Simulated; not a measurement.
**Equation of state of tungsten, omega (AlB2-type)**

Method: DFT, BLYP, plane waves (420 eV) with PAW, scalar-relativistic. (PAW data from PBE, frozen cores regenerated.)

The cell is scaled uniformly from the relaxed one, with fractional coordinates and shape fixed. Energies are extrapolated to zero smearing, pressures are those at the given smearing. Magnetic state: spin not included.

```json
{"V (Å³/atom)": "15.093", "E − E₀ (meV/atom)": "240.1", "P (GPa)": "41.89"}
{"V (Å³/atom)": "15.779", "E − E₀ (meV/atom)": "98.9", "P (GPa)": "24.98"}
{"V (Å³/atom)": "16.465", "E − E₀ (meV/atom)": "22.9", "P (GPa)": "11.27"}
{"V (Å³/atom)": "17.151", "E − E₀ (meV/atom)": "-0.1", "P (GPa)": "0.15"}
{"V (Å³/atom)": "17.837", "E − E₀ (meV/atom)": "20.0", "P (GPa)": "-8.86"}
{"V (Å³/atom)": "18.524", "E − E₀ (meV/atom)": "74.9", "P (GPa)": "-16.13"}
{"V (Å³/atom)": "19.210", "E − E₀ (meV/atom)": "157.8", "P (GPa)": "-21.99"}
```

(1) Fit a third-order Birch-Murnaghan equation.

Results:

(1) V₀ = 17.15 Å³/atom, B₀ = 249 GPa, B₀′ = 4.2.

Cost: 7 timed runs behind this (BLYP equation of state; inputs of 3 atoms) needed 4.7 to 8.9 s of wall time each (median 5.7 s), on 2 threads of AMD EPYC 7R43 (Zen 3). The hosts were shared, and the program was a development build.
